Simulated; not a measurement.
**A Si vacancy in α-quartz SiO2, 71 atoms, charge −1**

All numbers come from an electronic-structure code (PAW, plane waves, no spin–orbit coupling) at the single k point (¼, ¼, ¼) without its symmetry partners. The atoms were relaxed with PBEsol in a fixed cell; other functionals are single points on those atoms unless said otherwise. The valence top and gap of the host come from its small cell on a dense mesh, with the band extrema sought between the mesh points, lined up by the mean potential, PBEsol gap 5.72 eV, HSE06 gap 7.67 eV. The charge correction uses an assumed dielectric constant of 4.5.

Cell: a = 9.902 Å, b = 9.902 Å, c = 10.886 Å, α = 90.00°, β = 90.00°, γ = 120.00°.

Nearest atoms after relaxation, from the placed atom (for vacancies from the middle of the vacant sites): O at 1.46 Å, O at 1.46 Å, O at 1.68 Å, O at 1.70 Å, Si at 2.92 Å, Si at 2.93 Å, Si at 2.98 Å, Si at 2.99 Å.

Chemical potentials μ are those of reference phases of the elements at zero temperature by the same functional (the usual solids, diamond for C, grey Sn, and the molecules H2, N2, O2, F2, Cl2, Br2 and S8).

```csv
functional,E(defect) − E(host) − Σ nμ + q·E_VBM (eV),monopole (eV),alignment (eV),formation energy at E_F = VBM (eV),moment (μB),"wall time, shared host"
PBEsol,17.26,0.47,0.16,17.89,3.0,4.2 min on 7 threads of Neoverse-V2 (relaxation)
HSE06,19.66,0.47,0.15,20.28,3.0,26 min on 7 threads of Neoverse-V2
```

HSE06 one-electron levels near the gap (the ten most localised at most), from the host's valence top, not corrected for the charge's images:

| level (eV) | spin | filling | atoms sharing it | element of the atom with most weight |
| --- | --- | --- | --- | --- |
| 0.37 | up | 1.00 | 2.9 | O |
| 0.48 | down | 1.00 | 3.7 | O |
| 0.61 | up | 1.00 | 4.4 | O |
| 0.76 | down | 1.00 | 2.6 | O |
| 0.90 | down | 1.00 | 3.6 | O |
| 1.14 | down | 1.00 | 4.6 | O |
| 2.25 | down | 1.00 | 3.3 | O |
| 3.23 | down | 0.00 | 3.2 | O |
| 4.36 | down | 0.00 | 2.1 | O |
| 4.46 | down | 0.00 | 2.2 | O |

PBEsol tends to spread a hole over several anions where a hybrid would trap it on one, and single points on PBEsol atoms lack that distortion.

All elements are taken at their own reference at once; growth conditions shift these energies, within the limits that competing phases set.

One k point and a cell of this size can leave errors of several tenths of an eV in such numbers.

The negatively charged silicon vacancy is very costly in both functionals, as expected when four strong, polar Si–O bonds are broken and the oxygens lose the cation that supplied their electrons. Relative to closed-shell oxide ions, the site lacks three electrons. This matches the moment of 3.0 μB and the three empty spin-down levels at 3.23, 4.36 and 4.46 eV, all mid-gap and mainly oxygen in character. They are best read as holes in non-bonding O 2p orbitals, with parallel spins favoured by exchange. The occupied spin-down level at 2.25 eV probably holds the electron that fills the fourth such combination.

Under-coordinated oxygens at a silicon vacancy in silica can also pair their holes by forming peroxy O–O bonds, which pushes antibonding states up and lowers the spin. The high-spin solution found here suggests that such pairing has not occurred, so it may be a metastable configuration. Without a competing low-spin, peroxy-bonded structure, neither the quartet ground state nor the formation energy as a lower limit is established.
